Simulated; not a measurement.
**Mo₃Cl: from a trial structure to a relaxed crystal**

Method: DFT PBE, scalar-relativistic, plane waves, PAW. Cutoff 420 eV, Γ-centred k mesh, Gaussian smearing, no spin polarisation in the final step.

Mo₃Cl was placed on the BiF3 (D0_3) structure type (Fm-3m, No. 225), with Cl in place of Bi, Mo in place of F, at a guessed volume.

```
Mo Cl
1.0
     0.00000    3.42079    3.42079
     3.42079    0.00000    3.42079
     3.42079    3.42079    0.00000
Mo Cl
3 1
Direct
  0.50000 0.50000 0.50000
  0.25000 0.25000 0.25000
  0.75000 0.75000 0.75000
  0.00000 0.00000 0.00000
```

Cell and atoms relax at zero pressure; the relaxation can't lower the symmetry of the start. After a coarse first stage the cell is made exact in the group found at 0.06 Å.

The zero of energy is the elements' standard structures at the same level (Cl₂ as a molecule); no fitted shifts are applied.

Q: Describe the relaxed structure.

A: It keeps Fm-3m (No. 225). The result has the BiF3 (D0_3) structure. Conventional cell: a = 6.310 Å. Around Mo on Wyckoff site b (1 atom of the primitive cell) lie 8 Mo at 2.73 Å and 6 Cl at 3.15 Å; Mo on Wyckoff site c (2 atoms of the primitive cell) is coordinated by 4 Cl at 2.73 Å, 4 Mo at 2.73 Å and 6 Mo at 3.15 Å; Cl is coordinated by 8 Mo at 2.73 Å and 6 Mo at 3.15 Å.

```cif
data_structure
_symmetry_space_group_name_H-M 'Fm-3m'
_symmetry_Int_Tables_number 225
_cell_length_a 6.3100
_cell_length_b 6.3100
_cell_length_c 6.3100
_cell_angle_alpha 90.000
_cell_angle_beta 90.000
_cell_angle_gamma 90.000
_cell_volume 251.23
loop_
_atom_site_label
_atom_site_type_symbol
_atom_site_symmetry_multiplicity
_atom_site_Wyckoff_symbol
_atom_site_fract_x
_atom_site_fract_y
_atom_site_fract_z
_atom_site_occupancy
Mo1 Mo 4 b 0.50000 0.00000 0.00000 1
Mo2 Mo 8 c 0.25000 0.75000 0.75000 1
Cl1 Cl 4 a 0.00000 0.00000 0.00000 1
```

Q: What are its volume, energy, density and gap?

A: The volume per atom is 15.70 Å³, the density is 8.55 g/cm³ and the energy over the elements is 0.94 eV/atom. The gap on the 12×12×12 mesh is 0 eV (a metal).

The final run used a 12×12×12 mesh on its 4-atom cell and 0.10 eV smearing. The k mesh leaves about 4 meV/atom of noise in metals. A structure relaxed within its symmetry needn't be a true minimum.

Cost: 4 runs of about 1.5 core-minutes in all, on Arm Neoverse V1 (shared hosts).